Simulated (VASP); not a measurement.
# MoTe₂: relaxed cell and band gap, by functional and dispersion

MoTe₂, P6_3/mmc (no. 194), 6 atoms in the cell.

| Functional | Dispersion | Volume (Å³/atom) | Change from the starting volume (fraction) | Gap, path and mesh (eV) | Time (s) |
|---|---|---|---|---|---|
| PBEsol | D4 | 23.38 | -0.063 | 0.47 | 557 |
| optB88-vdW | in the functional | 26.21 | 0.050 | 0.75 | 3311 |
| rVV10 | in the functional | 26.73 | 0.071 | 0.68 | 2819 |

Limits: Spin-orbit coupling is left out, and with elements this heavy it changes the gap.

## Input of the first row

INCAR.step1:
```
SYSTEM = Te2Mo
PREC     = Accurate       ! precision mode
ENCUT    = 600            ! plane-wave cutoff, eV
EDIFF    = 1E-7           ! SCF threshold, eV
ISMEAR   = 0              ! smearing method
SIGMA    = 0.02           ! smearing width, eV
LREAL    = .False.        ! projectors in reciprocal space
LASPH    = .True.         ! aspherical terms in the spheres
GGA_COMPAT= .False.      
ALGO     = Normal         ! electronic algorithm
NELM     = 150            ! most SCF steps
ISIF     = 3              ! what is computed and relaxed
LWAVE    = .False.        ! write WAVECAR
LCHARG   = .False.        ! write CHGCAR
GGA      = PS             ! functional
IVDW     = 13             ! dispersion correction
IBRION   = 2              ! ionic algorithm
EDIFFG   = -0.002         ! ionic threshold
NSW      = 60             ! ionic steps
KPAR     = 4             
```

INCAR.step2, as INCAR.step1 but for:
```
- NSW = 60
+ NSW = 40
```

INCAR.step3, as INCAR.step2 but for:
```
- ISIF = 3
- IBRION = 2
- EDIFFG = -0.002
- NSW = 40
+ ISIF = 2
+ NBANDS = 35
```

KPOINTS:
```
k-points
0
Gamma
  6 6 2
```

KPOINTS_OPT:
```
path GMKGALHA,LM,KH
8
line-mode
reciprocal
 0.0000000000  0.0000000000  0.0000000000  G
 0.5000000000  0.0000000000  0.0000000000  M

 0.5000000000  0.0000000000  0.0000000000  M
 0.3333333333  0.3333333333  0.0000000000  K

 0.3333333333  0.3333333333  0.0000000000  K
 0.0000000000  0.0000000000  0.0000000000  G

 0.0000000000  0.0000000000  0.0000000000  G
 0.0000000000  0.0000000000  0.5000000000  A

 0.0000000000  0.0000000000  0.5000000000  A
 0.5000000000  0.0000000000  0.5000000000  L

 0.5000000000  0.0000000000  0.5000000000  L
 0.3333333333  0.3333333333  0.5000000000  H

 0.3333333333  0.3333333333  0.5000000000  H
 0.0000000000  0.0000000000  0.5000000000  A

 0.5000000000  0.0000000000  0.5000000000  L
 0.5000000000  0.0000000000  0.0000000000  M

 0.3333333333  0.3333333333  0.0000000000  K
 0.3333333333  0.3333333333  0.5000000000  H
```

POSCAR.step1:
```
Te2Mo
1.0
    3.5182000000      0.0000000000      0.0000000000
   -1.7591000000      3.0468505756      0.0000000000
    0.0000000000      0.0000000000     13.9736000000
Te Mo
4 2
Direct
    0.6666666667      0.3333333333      0.3790000000
    0.3333333333      0.6666666667      0.8790000000
    0.6666666667      0.3333333333      0.1210000000
    0.3333333333      0.6666666667      0.6210000000
    0.6666666667      0.3333333333      0.7500000000
    0.3333333333      0.6666666667      0.2500000000
```

Commands (each step's output is kept before the next begins):
```
cat potpaw_PBE.64/Te/POTCAR potpaw_PBE.64/Mo_sv/POTCAR > POTCAR
cp INCAR.step1 INCAR
cp POSCAR.step1 POSCAR
mpirun -np 4 vasp_std > vasp.out
cp CONTCAR POSCAR
rm WAVECAR CHG
cp INCAR.step2 INCAR
mpirun -np 4 vasp_std > vasp.out
cp CONTCAR POSCAR
rm WAVECAR CHG
cp INCAR.step3 INCAR
mpirun -np 4 vasp_std > vasp.out
```

Changes of the last row against the first:
```
(all steps)
- GGA = PS
- IVDW = 13
+ GGA = ML
+ LUSE_VDW = True
+ IVDW_NL = 2
+ BPARAM = 6.3
+ CPARAM = 0.0093
```

VASP 6.6.1 took 557 s on 4 cores (Intel Xeon Platinum 8259CL @ 2.50GHz (Skylake/Cascade Lake)), a shared host.
